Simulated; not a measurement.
**Lattice dynamics at Γ of Sr3CaF8 (fluorite sites, Cmmm)**

Perturbation theory with PBEsol on the PBEsol cell, ground state and force constants on a 4×4×6 mesh. The calculation is spin-unpolarised, and the structure need not be a phase that has been made.

It is orthorhombic, Cmmm (No. 65); a = 8.017 Å, b = 11.364 Å, c = 4.017 Å in the conventional setting, 15.25 Å³ an atom. Sr is surrounded by 8 F at 2.46–2.49 Å; F is surrounded by 2 Ca at 2.42 Å and 2 Sr at 2.50 Å; F is surrounded by 4 Sr at 2.45–2.46 Å; Sr is surrounded by 8 F at 2.45–2.50 Å; F is surrounded by 1 Ca at 2.38 Å and 3 Sr at 2.48–2.49 Å; Ca is surrounded by 8 F at 2.38–2.42 Å.

```xyz
12
Lattice="4.0087 -5.6821 0.0000 4.0087 5.6821 0.0000 0.0000 0.0000 4.0169" Properties=species:S:1:pos:R:3 pbc="T T T"
Sr    0.0000    0.0000    0.0000
F     4.0087    1.3481    2.0084
F     4.0087    4.2547    2.0084
Sr    2.0044   -2.8410    2.0084
F     5.9448   -1.3864    0.0000
F     5.9448    1.3864    0.0000
Sr    2.0044    2.8410    2.0084
F     2.0727   -1.3864    0.0000
F     2.0727    1.3864    0.0000
Ca    4.0087    0.0000    0.0000
F     4.0087   -4.2547    2.0084
F     4.0087   -1.3481    2.0084
```

Optical modes without the longitudinal term:
```json
{"ω (cm⁻¹)": "94", "degeneracy": "1", "IR intensity, summed over the level ((D/Å)²/amu)": "0.00"}
{"ω (cm⁻¹)": "96", "degeneracy": "1", "IR intensity, summed over the level ((D/Å)²/amu)": "0.00"}
{"ω (cm⁻¹)": "103", "degeneracy": "1", "IR intensity, summed over the level ((D/Å)²/amu)": "0.00"}
{"ω (cm⁻¹)": "105", "degeneracy": "1", "IR intensity, summed over the level ((D/Å)²/amu)": "0.03"}
{"ω (cm⁻¹)": "138", "degeneracy": "1", "IR intensity, summed over the level ((D/Å)²/amu)": "0.01"}
{"ω (cm⁻¹)": "138", "degeneracy": "1", "IR intensity, summed over the level ((D/Å)²/amu)": "0.22"}
{"ω (cm⁻¹)": "142", "degeneracy": "1", "IR intensity, summed over the level ((D/Å)²/amu)": "0.04"}
{"ω (cm⁻¹)": "169", "degeneracy": "1", "IR intensity, summed over the level ((D/Å)²/amu)": "0.00"}
{"ω (cm⁻¹)": "182", "degeneracy": "1", "IR intensity, summed over the level ((D/Å)²/amu)": "0.00"}
{"ω (cm⁻¹)": "196", "degeneracy": "1", "IR intensity, summed over the level ((D/Å)²/amu)": "2.39"}
{"ω (cm⁻¹)": "197", "degeneracy": "1", "IR intensity, summed over the level ((D/Å)²/amu)": "15.16"}
{"ω (cm⁻¹)": "200", "degeneracy": "1", "IR intensity, summed over the level ((D/Å)²/amu)": "7.30"}
{"ω (cm⁻¹)": "209", "degeneracy": "1", "IR intensity, summed over the level ((D/Å)²/amu)": "12.41"}
{"ω (cm⁻¹)": "225", "degeneracy": "1", "IR intensity, summed over the level ((D/Å)²/amu)": "12.85"}
{"ω (cm⁻¹)": "235", "degeneracy": "1", "IR intensity, summed over the level ((D/Å)²/amu)": "1.34"}
{"ω (cm⁻¹)": "245", "degeneracy": "1", "IR intensity, summed over the level ((D/Å)²/amu)": "5.46"}
{"ω (cm⁻¹)": "246", "degeneracy": "1", "IR intensity, summed over the level ((D/Å)²/amu)": "6.20"}
{"ω (cm⁻¹)": "249", "degeneracy": "1", "IR intensity, summed over the level ((D/Å)²/amu)": "0.00"}
{"ω (cm⁻¹)": "250", "degeneracy": "1", "IR intensity, summed over the level ((D/Å)²/amu)": "0.00"}
{"ω (cm⁻¹)": "252", "degeneracy": "1", "IR intensity, summed over the level ((D/Å)²/amu)": "0.00"}
{"ω (cm⁻¹)": "256", "degeneracy": "1", "IR intensity, summed over the level ((D/Å)²/amu)": "1.00"}
{"ω (cm⁻¹)": "259", "degeneracy": "1", "IR intensity, summed over the level ((D/Å)²/amu)": "0.00"}
{"ω (cm⁻¹)": "266", "degeneracy": "1", "IR intensity, summed over the level ((D/Å)²/amu)": "0.00"}
{"ω (cm⁻¹)": "280", "degeneracy": "1", "IR intensity, summed over the level ((D/Å)²/amu)": "0.44"}
{"ω (cm⁻¹)": "291", "degeneracy": "1", "IR intensity, summed over the level ((D/Å)²/amu)": "0.00"}
{"ω (cm⁻¹)": "291", "degeneracy": "1", "IR intensity, summed over the level ((D/Å)²/amu)": "0.00"}
{"ω (cm⁻¹)": "292", "degeneracy": "1", "IR intensity, summed over the level ((D/Å)²/amu)": "0.00"}
{"ω (cm⁻¹)": "292", "degeneracy": "1", "IR intensity, summed over the level ((D/Å)²/amu)": "0.36"}
{"ω (cm⁻¹)": "293", "degeneracy": "1", "IR intensity, summed over the level ((D/Å)²/amu)": "0.37"}
{"ω (cm⁻¹)": "302", "degeneracy": "1", "IR intensity, summed over the level ((D/Å)²/amu)": "0.60"}
{"ω (cm⁻¹)": "315", "degeneracy": "1", "IR intensity, summed over the level ((D/Å)²/amu)": "0.00"}
{"ω (cm⁻¹)": "318", "degeneracy": "1", "IR intensity, summed over the level ((D/Å)²/amu)": "0.00"}
{"ω (cm⁻¹)": "360", "degeneracy": "1", "IR intensity, summed over the level ((D/Å)²/amu)": "0.00"}
```

The zone-centre optical frequencies run from 94 to 360 cm⁻¹, none imaginary (the rest of the zone wasn't tested). With the long-range field the highest mode reaches 404 cm⁻¹. Of the real levels 17 are infrared active, the strongest at 197 cm⁻¹.

The clamped-ion dielectric constant comes out as 2.30 in all directions. With the ions relaxed, ε⁰ is 7.7, 7.8 and 8.3 along x, y and z. Born charges, averaged over directions: Sr +2.42, F -1.22 to -1.20, Ca +2.38 e. The program notes that the ground state's band table doesn't vouch for all the bands that the response reads.

For comparison, on the r2SCAN cell the mean ε∞ is 2.17 with r2SCAN (ground state on 4×4×6; least gap 7.52 eV).

Run times: 7 timed runs behind this needed 11 to 65 s of wall time each (median 19 s), on one NVIDIA H100 GPU, with 2 threads of AMD EPYC 7R13 (Zen 3). Among them: r2SCAN single point (12 atoms), 11 s; PBEsol relaxation (12 atoms), 15 s; PBE band structure (12 atoms), 18 s; PBE relaxation (12 atoms), 19 s; r2SCAN relaxation (12 atoms), 26 s; PBEsol phonon run, 65 s. Each time covers all that its run computed. The hosts were shared with other jobs. The program was a development build.
